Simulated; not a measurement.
Relaxed sheet of ZrSeS (a trial structure of the 1H type), cell area A = 11.245 Å²:

```yaml
crystal:
  lattice:
    - [3.60337, 0.00000, 0.00000]
    - [-1.80168, 3.12061, 0.00000]
    - [0.00000, 0.00000, 32.00000]
  periodic: [true, true, false]
  atoms:
    - { symbol: Zr, position: [0.00000, 0.00000, 0.50259] }
    - { symbol: S, position: [0.33333, 0.66667, 0.54968] }
    - { symbol: Se, position: [0.33333, 0.66667, 0.44773] }
```

Level of theory: DFT PBE+D3(BJ), scalar-relativistic, plane waves, PAW. Plane waves to 420 eV, a k mesh through Γ of 9×9×1 on the computed 3-atom cell and Gaussian smearing (0.02 eV); no spin polarisation. No periodic images along c.

Under strain along x with y held, atoms relaxed, stress positive in compression; ΔE is the free energy at this smearing, of which the stress is the derivative:

| strain (%) | σxx (N/m) | σyy (N/m) | ΔE (meV/cell) | thickness (Å) |
| --- | --- | --- | --- | --- |
| -2 | 1.671 | 0.580 | 11.43 | 3.282 |
| +2 | -1.519 | -0.596 | 10.94 | 3.243 |

(1) Which in-plane elastic constants follow from the stresses?

(2) Do the energies agree?

(3) The unstrained thickness between the outer atoms is 3.262 Å. How does it respond?

Results:

(1) Central differences over Δε = 0.04 give C11 = 79.8 N/m from the stress along the strain and C12 = 29.4 N/m from the stress across it. The sheet is hexagonal, so C22 = C11: Poisson's ratio is C12/C11 = 0.37, Young's modulus (C11² − C12²)/C11 = 69 N/m and the shear modulus (C11 − C12)/2 = 25.2 N/m.

(2) The second difference [ΔE(−ε) + ΔE(+ε)]/(A·ε²) = (11.43 + 10.94) meV/(11.245 Å² × 0.0004) × 16.02 N/m per eV/Å² = 79.7 N/m should equal C11 = 79.8 N/m; they differ by 0.1 %, so the two routes agree. The stress in compression and in tension differ in size because of the third-order constants.

(3) d ln t/dε = (3.243 − 3.282)/(3.262 × 0.04) = -0.30: the sheet thins as it is stretched, as its bonds turn towards the plane.

Wall-clock times with 3 atoms in the input, where recorded: PBE+D3(BJ) cell relaxation, 52 s; PBE+D3(BJ) relaxation (3 runs), 1.7 to 2 min each. They ran on one thread (processor not recorded). This isn't a like-for-like benchmark. The program was a development build.
